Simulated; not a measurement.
Theory: DFT PBE, scalar-relativistic, plane waves, PAW. Cutoff 420 eV, Γ-centred meshes of about 0.25 Å⁻¹ or finer for metals and 0.3 Å⁻¹ for insulators (2π included), Gaussian smearing. No spin polarisation.

Relaxed structures of CsYZnTe3, with energies over the first row. Coordination counts Te atoms around Cs, Y and Zn (those within 1.25 times the shortest such distance or 1.15 times the sum of covalent radii).

```json
{"#": "1", "form": "R3m", "sites": "Cs 3a; Y 3a; Zn 3a; Te 9b", "V (Å³/atom)": "40.4", "coordination": "Cs 9, Y 6, Zn 3", "ΔE (meV/atom)": "0"}
{"#": "2", "form": "Pmmm", "sites": "Cs 1g; Y 1b; Zn 1d; Te 2q, 1f", "V (Å³/atom)": "37.1", "coordination": "Cs 4, Y 6, Zn 4", "ΔE (meV/atom)": "204"}
```

A further structure, relaxed alike:

Space group P-6m2 (No. 187). a = 7.943 Å, b = 7.943 Å, c = 3.950 Å, α = 90.00°, β = 90.00°, γ = 120.00°
| atom | site | symmetry | x | y | z |
| --- | --- | --- | --- | --- | --- |
| Cs | 1a | -6m2 | 0.0000 | 0.0000 | 0.0000 |
| Y | 1c | -6m2 | 0.3333 | 0.6667 | 0.0000 |
| Zn | 1e | -6m2 | 0.6667 | 0.3333 | 0.0000 |
| Te | 3k | mm2 | 0.9878 | 0.4939 | 0.5000 |

Question: Place it among the others.

Answer: It falls between rows 1 and 2, 111 meV/atom above row 1, with space group P-6m2 (No. 187) and 36.0 Å³/atom. Counting Te atoms around Cs, Y and Zn, this cell has Cs 12, Y 6, Zn 6 and row 1 has Cs 9, Y 6, Zn 3. Around Cs lie 2 Cs at 3.95 Å, 12 Te at 4.44 Å, 3 Y at 4.59 Å and 3 Zn at 4.59 Å; Y is surrounded by 6 Te at 3.09 Å, 2 Y at 3.95 Å, 3 Cs at 4.59 Å and 3 Zn at 4.59 Å; around Zn lie 6 Te at 2.96 Å; Te has 2 Zn at 2.96 Å, 2 Y at 3.09 Å, 6 Te at 3.83–4.12 Å and 4 Cs at 4.44 Å.

Spin–orbit coupling, which can matter for Te, is left out. With atoms moved at random, row 1 went lower on a coarse mesh, which no converged run confirmed. Other cells relaxed within their symmetry can be saddle points. The part of the Crystallography Open Database at hand lists CsYZnTe3 in space group No. 63, which no cell shown has.

Wall-clock times, where recorded: PBE cell relaxation (3 runs, 6 atoms), 2.6 to 5.8 min each on one thread; PBE phonon run, 13 min on 3 threads. They ran on Intel Xeon at 2.7 GHz. Launch command of the longest: `dft run input.yaml --threads 3 --pin off --max-ram 7680MiB --backend cpu --events-out ev --progress --plain --runs-dir out`. This isn't a like-for-like benchmark. The hosts were shared with other jobs. The program was a development build.
